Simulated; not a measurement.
## What a trial cell of VPt2 relaxes into

All numbers below come from an electronic-structure code, DFT PBE, scalar-relativistic, plane waves, PAW. Cutoff 420 eV, Γ-centred k mesh, Gaussian smearing, collinear spin, first started from parallel moments.

A relaxed cell is given with its space group left out.

```
CELL_PARAMETERS angstrom
0.00000 3.68156 3.68156
3.68156 0.00000 3.68156
3.68156 3.68156 0.00000
ATOMIC_POSITIONS crystal
V 0.00000 0.00000 0.00000
V 0.25000 0.25000 0.25000
Pt 0.62500 0.62500 0.62500
Pt 0.12500 0.62500 0.62500
Pt 0.62500 0.62500 0.12500
Pt 0.62500 0.12500 0.62500
```

The zero of energy is the elements' standard structures at the same level; no fitted shifts are applied.

What space group does it have?

Fd-3m (No. 227). Conventional cell: a = 7.363 Å. V has 12 Pt at 3.05 Å and 4 V at 3.19 Å; Pt is coordinated by 6 Pt at 2.60 Å and 6 V at 3.05 Å.

How far does it lie from the elements in energy?

0.00 eV/atom.

Is it a metal?

Yes, bands cross the Fermi level on the 10×10×10 mesh.

What net moment does it keep?

0.72 μB per atom, with site moments up to 2.07 μB.

The final run used a 10×10×10 mesh on its 6-atom cell and 0.10 eV smearing. The k mesh leaves about 4 meV/atom of noise in metals. Spin–orbit coupling is left out. The cell came from a trial start, so VPt2 may not exist in this structure.

Cost: 3 runs of about 1.8 core-minutes in all, on Intel Xeon 6975P-C (Granite Rapids) (shared hosts).